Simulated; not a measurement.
# YSi: the cost of one run

Computed with an electronic-structure code (DFT PBE, scalar-relativistic, plane waves, PAW, unless a step's input says otherwise).

2 further runs of the same task are left out: 1 that didn't finish, 1 set aside as unsound or not needed. Runs told in other sessions of the task aren't counted.

## 1. The starting structure

Symmetry: Pm-3m, No. 221, cubic system. Conventional cell: a = 3.540 Å, b = 3.540 Å, c = 3.540 Å, α = 90.00°, β = 90.00°, γ = 90.00°. Around Y (site symmetry m-3m) lie 8 Si at 3.07 Å. Si (site symmetry m-3m) is surrounded by 8 Y at 3.07 Å.

Coordinates:

```cif
data_structure
_symmetry_space_group_name_H-M 'Pm-3m'
_symmetry_Int_Tables_number 221
_cell_length_a 3.5404
_cell_length_b 3.5404
_cell_length_c 3.5404
_cell_angle_alpha 90.000
_cell_angle_beta 90.000
_cell_angle_gamma 90.000
_cell_volume 44.38
loop_
_atom_site_label
_atom_site_type_symbol
_atom_site_symmetry_multiplicity
_atom_site_Wyckoff_symbol
_atom_site_fract_x
_atom_site_fract_y
_atom_site_fract_z
_atom_site_occupancy
Y1 Y 1 a 0.00000 0.00000 0.00000 1
Si1 Si 1 b 0.50000 0.50000 0.50000 1
```

An earlier run at PBE left this cell at 22.188 Å³/atom and 0.00 GPa (10×10×10 mesh).

The changes: atom 1 (Y) moved 0.08 Å along z; atom 1 (Y) moved 0.02 Å along x; strain e6 = +0.03, atoms carried along; strain e5 = -0.02, atoms carried along; all atoms moved at random (σ = 0.03 Å), cell strained at random (1 %); all atoms moved at random (σ = 0.03 Å), cell strained at random (1 %).

## 2. Atom 1 (Y) moved 0.08 Å along z

Input file input.yaml:

```yaml
crystal:
  lattice:
    - [3.5403574092, 0.0, 0.0]
    - [0.0, 3.5403574092, 0.0]
    - [0.0, 0.0, 3.5403574092]
  atoms:
    - { symbol: "Y", position: [0.0, 0.0, 0.0225965886] }
    - { symbol: Si, position: [0.5, 0.5, 0.5] }
basis:
  ecutwfc: 420
  ecutrho_ratio: 4
kpoints:
  mp_grid: { grid: [10, 10, 10] }
hamiltonian:
  xc: pbe
scf:
  occupations: { method: gaussian, width: 0.05 }
output:
  forces: true
  stress: true
  eigenvalues: true
  write_density: true
  write_potential: true
  elf: true
  volumetric_format: npy
```

Started as:

```bash
$ dft run input.yaml --threads 2 --pin off --max-ram 2662MiB --backend cpu --events-out ev --progress --plain --runs-dir out
```

What time and memory should one allow on 2 threads of Arm Neoverse V2, shared host?

About 4 s, with a peak of 0.37 GiB.
